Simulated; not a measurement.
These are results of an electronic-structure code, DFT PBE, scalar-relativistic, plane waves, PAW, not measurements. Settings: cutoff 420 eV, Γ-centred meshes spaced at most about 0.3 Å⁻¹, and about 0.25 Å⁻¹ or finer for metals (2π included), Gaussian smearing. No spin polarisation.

All energies are static (0 K, no zero-point motion).

Compare these two cells of Be₂WN₃, each relaxed at this level.

A.

```xyz
6
Lattice="1.4441 0.8337 7.2944 -1.4441 0.8337 7.2944 0.0000 -1.6675 7.2944" Properties=species:S:1:pos:R:3 pbc="T T T"
Be    0.0000    0.0000    6.5549
Be    0.0000    0.0000   15.3283
W     0.0000    0.0000   10.9416
N     0.0000    0.0000    0.0000
N     0.0000    0.0000    4.8631
N     0.0000    0.0000   17.0201
```

B.

```xyz
6
Lattice="4.3772 0.0000 0.0000 0.0000 2.9038 0.0000 -1.9963 0.0000 4.1604" Properties=species:S:1:pos:R:3 pbc="T T T"
Be    3.6447    1.4519    0.9305
Be   -1.2639    1.4519    3.2299
W     1.1904    0.0000    2.0802
N     1.0536    1.4519    0.6811
N     1.3273    1.4519    3.4794
N    -0.9982    0.0000    2.0802
```

Question: Which form is favoured at zero pressure, and by what margin per atom?

Answer: A is lower, by 164 meV/atom. A has space group R-3m (No. 166), 8.8 Å³/atom and no gap on its mesh; B has space group P2/m (No. 10), 8.8 Å³/atom and no gap. Counting N atoms around Be and W (those within 1.25 times the shortest such distance or 1.15 times the sum of covalent radii; a plus sign parts nearer from farther groups), A has Be 4, W 6 and B has Be 1+3, W 6. Both come from invented guesses.

These runs have no spin–orbit coupling, which can matter for W. A magnetic state wasn't ruled out in cells without spin, among them R-3m, P2/m. Cells relaxed within their symmetry can be saddle points.
